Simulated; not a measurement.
**Cd$_{4}$Se$_{3}$S (P-4m2) at 3 levels of theory**

One geometry, relaxed with PBE; plane waves with PAW potentials, scalar-relativistic. No spin polarisation. Gaps are the least over mesh and band path; pressure is positive in compression.

```
Cd Se S
1.0
     4.33651    0.00000    0.00000
     0.00000    4.33651    0.00000
     0.00000    0.00000   12.23262
Cd Se S
4 3 1
Cartesian
  2.1683 0.0000 10.8179
  0.0000 2.1683 1.4147
  2.1683 0.0000 4.5463
  0.0000 2.1683 7.6863
  2.1683 2.1683 2.9795
  0.0000 0.0000 6.1163
  2.1683 2.1683 9.2531
  0.0000 0.0000 0.0000
```

```csv
level,cutoff (eV),k mesh,gap (eV),pressure (GPa)
PBE,420,8×8×4,0.59,0.0
```

Q: What comes out on the same cell with r2SCAN, PBEsol?

A:
```
 level  cutoff (eV)  k mesh  gap (eV)  pressure (GPa)
r2SCAN          500   8×8×4      1.06            -1.4
PBEsol          420   8×8×4      0.47            -2.6
```

The cell was found from a structure generator's guess, not taken from experiment.

Time and hardware: 4 of the runs behind this (inputs of 8 atoms) needed 9.4 to 16 min of wall time each, on one thread of AMD EPYC (Zen 3). The hosts were shared, and the program was a development build.
